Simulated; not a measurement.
A plane-wave DFT run (scalar-relativistic PAW potentials unless the input names others): input and command.

```yaml
crystal:
  lattice:
    - [-1.877778923, 1.877778923, 6.2982255996]
    - [1.877778923, -1.877778923, 6.2982255996]
    - [1.877778923, 1.877778923, -6.2982255996]
  atoms:
    - { symbol: Ba, position: [0.0, 0.0, 0.0] }
    - { symbol: Ga, position: [0.75, 0.25, 0.5] }
    - { symbol: Ga, position: [0.25, 0.75, 0.5] }
    - { symbol: H, position: [0.4088324501, 0.4088324501, 0.0] }
    - { symbol: H, position: [0.5911675499, 0.5911675499, 0.0] }
basis:
  ecutwfc: 420
kpoints:
  mp_grid: { grid: [12, 12, 12], kspacing: 0.3 }
hamiltonian:
  xc: pbe
scf:
  occupations: { method: gaussian, width: 0.1 }
  max_iter: 60
output:
  forces: true
  eigenvalues: true
  stress: true
```

```bash
dft run input.yaml --threads 1 --pin off --max-ram 2560MiB --backend cpu --events-out ev --progress --plain --runs-dir out
```

**Question.** Will this input run?

**Answer.** The program refuses it, because of a mesh typed together with a spacing (kpoints.mp_grid.kspacing: not typed → 0.3). Without that key it is accepted.

Abridged log:
```
Error: invalid value for `kpoints.mp_grid.kspacing`: mutually exclusive with `grid` — set one or the other
```